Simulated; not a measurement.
# O started in the widest void in zincblende ZnS, 65 atoms, charge −2

All numbers come from an electronic-structure code (PAW, plane waves, no spin–orbit coupling) at the single k point (¼, ¼, ¼) without its symmetry partners. The atoms were relaxed with PBEsol in a fixed cell; other functionals are single points on those atoms unless said otherwise. The valence top and gap of the host come from its small cell on a dense mesh, with the band extrema sought between the mesh points, lined up by the mean potential, PBEsol gap 2.09 eV, HSE06 gap 3.46 eV. The charge correction uses an assumed dielectric constant of 8.3.

Cell: a = 10.713 Å, b = 10.713 Å, c = 10.713 Å, α = 90.00°, β = 90.00°, γ = 90.00°.

Nearest atoms after relaxation, from the placed atom (for vacancies from the middle of the vacant sites): Zn at 1.99 Å, Zn at 1.99 Å, Zn at 2.01 Å, S at 2.57 Å, S at 2.69 Å, S at 2.69 Å, S at 2.70 Å, Zn at 2.92 Å.

Chemical potentials μ are those of reference phases of the elements at zero temperature by the same functional (the usual solids, diamond for C, grey Sn, and the molecules H2, N2, O2, F2, Cl2, Br2 and S8).

```tsv
functional	E(defect) − E(host) − Σ nμ + q·E_VBM (eV)	monopole (eV)	alignment (eV)	formation energy at E_F = VBM (eV)	moment (μB)	wall time, shared host
PBEsol	4.30	0.92	-0.25	4.97	0 (no spin)	11 s on NVIDIA GB300 (relaxation)
```

Problem. Estimate the formation energy and moment that HSE06 gives on these atoms.

Solution. 6.94 eV at E_F = VBM (6.23 eV before the monopole term 0.92 eV and the alignment -0.21 eV), moment 0 (no spin).

Problem. How does the monopole term follow by hand for this cubic cell?

Solution. q²·α·e²/(4πε₀)/(2εL) with the Madelung constant α = 2.837 and e²/4πε₀ = 14.40 eV·Å: 4 × 2.837 × 14.40 / (2 × 8.3 × 10.713) = 0.92 eV.

HSE06 one-electron levels near the gap (the ten most localised at most), from the host's valence top, not corrected for the charge's images:

| level (eV) | spin | filling | atoms sharing it | element of the atom with most weight |
| --- | --- | --- | --- | --- |
| -0.21 | both | 2.00 | 42.5 | spread |
| -0.16 | both | 2.00 | 38.0 | spread |
| 0.49 | both | 2.00 | 6.7 | O |
| 0.51 | both | 2.00 | 6.6 | O |
| 0.95 | both | 2.00 | 4.6 | O |

All elements are taken at their own reference at once; growth conditions shift these energies, within the limits that competing phases set.

One k point and a cell of this size can leave errors of several tenths of an eV in such numbers.
